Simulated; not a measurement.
## PdTe in the zincblende structure

Level of theory: DFT, r²SCAN, scalar-relativistic, collinear spin; plane waves to 500 eV with PAW datasets, Γ-centred 10×10×10 mesh, 0.05 eV Gaussian smearing. The datasets are the program's generated set soft_2.

```
Pd Te
1.0
     0.00000    2.99853    2.99853
     2.99853    0.00000    2.99853
     2.99853    2.99853    0.00000
Pd Te
1 1
Direct
  0.00000 0.00000 0.00000
  0.25000 0.25000 0.25000
```

The start was a prototype's sites filled with these elements. The Crystallography Open Database lists the compound in space group P63/mmc, so this is a trial structure.

Magnetic state: non-magnetic, site spin moments none.

The run above is the reference. The same cell was run again with other input settings; several of them aren't fit for production, so the rows show the settings' effect and aren't properties of the material.

```tsv
keys changed	outcome	ΔE (meV/atom)	P (GPa)	gap on the mesh (eV)	cell moment (μB)	largest force component (eV/Å)	SCF iterations	rough core-seconds	new warnings
none (reference)	converged	0.0	0.0	metal	0.00	0.000	–	–	–
basis.ecutwfc: 500 → "33.1 Ry"	converged	3.0	0.0	metal	0.00	0.000	18	40	cutoff below recommended
hamiltonian.pseudopotentials: {"kind": "nc", "accuracy": "standard"}; scf.initial_density.chi_scale: 0.3	converged	–	0.6	metal	0.00	0.000	21	50	cutoff below recommended; pbe made norm conserving files
hamiltonian.hubbard: {"sites": [{"species": "Pd", "l": "d", "u_eff": 4.0}], "double_counting": "fll"}; scf.eigensolver.kind: "davidson"	converged	–	-0.3	metal	0.00	0.000	21	70	filled band counts differ across k points
scf.algorithm: "direct_min"	converged	0.0	0.0	metal	0.00	0.000	13	100	–
scf.algorithm: "density_mixing"; scf.n_extra_bands: 1	converged	0.0	0.0	metal	0.00	0.000	18	60	moment headroom below auto
```

ΔE is the energy with the smearing extrapolated to zero. It is left out where the change alters the Hamiltonian or the spin treatment. The varied runs start from atomic densities (corrected by the program's trained start where that serves), with the default search for lower states unless a row changes it.

**Question.** What happens with these changes: basis.ecutwfc: 500 → "500 eV"; hamiltonian.hubbard: {"sites": [{"species": "Pd", "l": "d", "u_eff": 1.0}], "double_counting": "amf"}?

**Answer.** outcome converged, P (GPa) 0.0, gap on the mesh (eV) metal, cell moment (μB) 0.00, largest force component (eV/Å) 0.000, SCF iterations 19, rough core-seconds 60, new warnings filled band counts differ across k points.

**Question.** What happens with these changes: kpoints.mp_grid.grid: [10, 10, 10] → [5, 5, 5]?

**Answer.** outcome converged, ΔE (meV/atom) 23.7, P (GPa) 0.1, gap on the mesh (eV) metal, cell moment (μB) 0.32, largest force component (eV/Å) 0.000, SCF iterations 16, rough core-seconds 15.

Changing scf.algorithm only steers the path to self-consistency, so the energy stays within 0.5 meV/atom.

Other pseudopotential files need their own cutoff; where it is too low, pressure and moments show the cutoff and not the files.

1 further run (cut off, refused for memory, with changed atoms or starts, or in doubt) is left out.

Of the reference: These numbers lack spin–orbit coupling.

Hardware for the timed runs behind this: 2 threads of Arm Neoverse V2. The hosts were shared with other jobs. The program was a development build.
